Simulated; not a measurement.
# CuGaSe2: the band gap up the ladder of functionals

An exercise on one series of results from a longer session: the logs are not shown, and one member is left open.

The runs shown are made with an electronic-structure code. PAW datasets, plane waves. The cell comes from a prototype generator: it can be a known phase or a hypothetical one. Spin polarisation is off.

## The cell

The cell was relaxed beforehand with r2SCAN.

It is trigonal, P3m1 (No. 156); conventional cell a = 3.966 Å, c = 6.494 Å, 22.12 Å³ an atom. Near Cu stand 4 Se at 2.37–2.46 Å; near Ga stand 4 Se at 2.34–2.53 Å; near Se stand 1 Cu at 2.46 Å and 3 Ga at 2.53 Å; near Se stand 1 Ga at 2.34 Å and 3 Cu at 2.37 Å.

The structure in full:

```
Cu Ga Se
1.0
     3.96614    0.00000    0.00000
    -1.98307    3.43478    0.00000
     0.00000    0.00000    6.49362
Cu Ga Se
1 1 2
Direct
  0.33333 0.66667 0.98027
  0.66667 0.33333 0.52497
  0.33333 0.66667 0.35982
  0.66667 0.33333 0.88494
```

The first run:

input.yaml

```yaml
crystal:
  lattice:
    - [3.9661371843, 0.0, 0.0]
    - [-1.9830685922, 3.4347755565, 0.0]
    - [0.0, 0.0, 6.4936157784]
  atoms:
    - { symbol: Cu, position: [0.3333333333, 0.6666666667, -0.0197286169] }
    - { symbol: Ga, position: [0.6666666667, 0.3333333333, 0.5249664083] }
    - { symbol: Se, position: [0.3333333333, 0.6666666667, 0.3598240501] }
    - { symbol: Se, position: [0.6666666667, 0.3333333333, 0.8849381585] }
kpoints:
  mp_grid: { grid: [12, 12, 4] }
  band_path:
    path:
      - [[0.0, 0.0, 0.0], [0.5, -1.521124017447e-17, -1.699889141097e-18], [0.3333333333333, 0.3333333333333, 1.990462676533e-33], [0.0, 0.0, 0.0], [7.851254632833e-36, -1.977091559857e-35, 0.5], [0.5, -1.473468739977e-17, 0.5], [0.3333333333333, 0.3333333333333, 0.5], [7.851254632833e-36, -1.977091559857e-35, 0.5]]
      - [[0.5, -1.473468739977e-17, 0.5], [0.5, -1.521124017447e-17, -1.699889141097e-18]]
      - [[0.3333333333333, 0.3333333333333, 0.5], [0.3333333333333, 0.3333333333333, 1.990462676533e-33]]
    npoints: 10
hamiltonian:
  xc: pbe
scf:
  occupations: { method: fermi_dirac, width: 0.02 }
  n_extra_bands: 5
output:
  forces: true
  stress: true
  eigenvalues: true
  write_density: true
  write_potential: true
  elf: true
  volumetric_format: npy
```

Started as:

```sh
$ dft run input.yaml --threads 2 --pin off --max-ram 2211MiB --backend cpu --events-out ev --progress --plain --runs-dir out
```

Among the steps run: PBE band path; r2SCAN at the same geometry; HSE06; PBE+SOC; Single point with PBE0; LDA at the same geometry.

One table of the session follows, with a row left open; its other results are not shown here.

```
  level  gap (eV)
    PBE     -0.16
 r2SCAN     -0.09
  HSE06      0.00
PBE+SOC     -0.10
   PBE0      0.00
    LDA         ?
```

**Question.** Estimate the row for LDA.

The run gave: gap (eV): -0.18. In the column «gap (eV)» it is the lowest.

Meshes: PBE 12×12×4, r2SCAN 12×12×4, HSE06 6×6×4, PBE+SOC 12×12×4, PBE0 6×6×4, LDA 12×12×4.

What this shows: Every level leaves the bands touching or overlapping.

To keep in mind: Warnings in the runs' records: filled band counts differ across k points, stress scf threshold loose, stress exchange threshold loose.

Run times: 6 timed runs behind this (inputs of 4 atoms) took 4.1 s to 2 min of wall time each (median 22 s), on 2 threads of AMD EPYC 9R45 (Zen 5). Of these: LDA single point, 4.1 s; PBE band structure, 6.1 s; r2SCAN single point, 11 s; PBE0 single point, 65 s; HSE06 single point, 2 min. This isn't a like-for-like benchmark. The hosts were shared, and the program was a development build.
